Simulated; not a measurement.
**Calculated core-electron binding energies for Ba2MgB6O12**

Cell: a diffraction structure from the COD, its atoms then relaxed with PBE in this cell; a hole's nearest image is 6.9 Å away.

```cif
data_Ba2MgB6O12
_symmetry_space_group_name_H-M 'R-3:H'
_symmetry_Int_Tables_number 148
_cell_length_a 7.0940
_cell_length_b 7.0940
_cell_length_c 16.7210
_cell_angle_alpha 90.000
_cell_angle_beta 90.000
_cell_angle_gamma 120.000
loop_
_atom_site_label
_atom_site_type_symbol
_atom_site_symmetry_multiplicity
_atom_site_Wyckoff_symbol
_atom_site_fract_x
_atom_site_fract_y
_atom_site_fract_z
Ba1 Ba 6 c 0.0000 0.0000 0.7898
Mg3 Mg 3 a 0.0000 0.0000 0.0000
B4 B 18 f 0.8312 0.0557 0.4117
O10 O 18 f 0.9005 0.5705 0.4131
O16 O 18 f 0.7838 0.8369 0.4114
```

One atom of each set is listed; the run and its k-mesh use a cell of 21 atoms with edges of 6.92, 6.92, 6.92 Å.

Level of theory: DFT, PBE, plane waves and PAW, scalar-relativistic, 420 eV cutoff, Γ-centred 4×4×4 k-points, fixed occupations.

Each value is a total-energy difference between the cell with one core hole and the ground state (ΔSCF), counted from the top of the valence band. The cell with the hole is spin-polarised, as the shell with the hole is left with one unpaired spin. The periodic images are corrected with the calculated ε∞ = 3.11, 3.11, 2.67.

Ground-state potentials at the O nuclei, against atom 10:

```tsv
atom	first shell	ΔV (V)
10	1 B at 1.33 Å, 1 Mg at 2.14 Å, angle 121°; also 2 Ba at 2.75–2.88 Å	0.00
16	2 B at 1.41 Å, angle 124°; also 1 Ba at 2.89 Å	1.53
```

Problem. The potential gives the initial-state shift. What are the full O 1s shifts against atom 10, with the screening of the hole?

Solution. atom 16: 1.79 eV (final-state part 0.26 eV).

The program doubts some values: the cell is too small to check the potential alignment. Shifts between sites are good to a few tenths of an eV; absolute PBE values can be off by an eV or more, and the 3d and 4f lines of heavy atoms by several eV. Multiplets, satellites and widths aren't calculated.

The run took 14 min of wall time (14 min of CPU time) and 1.3 GiB at its peak, on 1 thread of Intel Xeon Platinum 8488C (Sapphire Rapids) (x86_64; 48 cores open to the job, memory cap 3.0 GiB, no GPU), a shared host with a load of 0.8 a core.
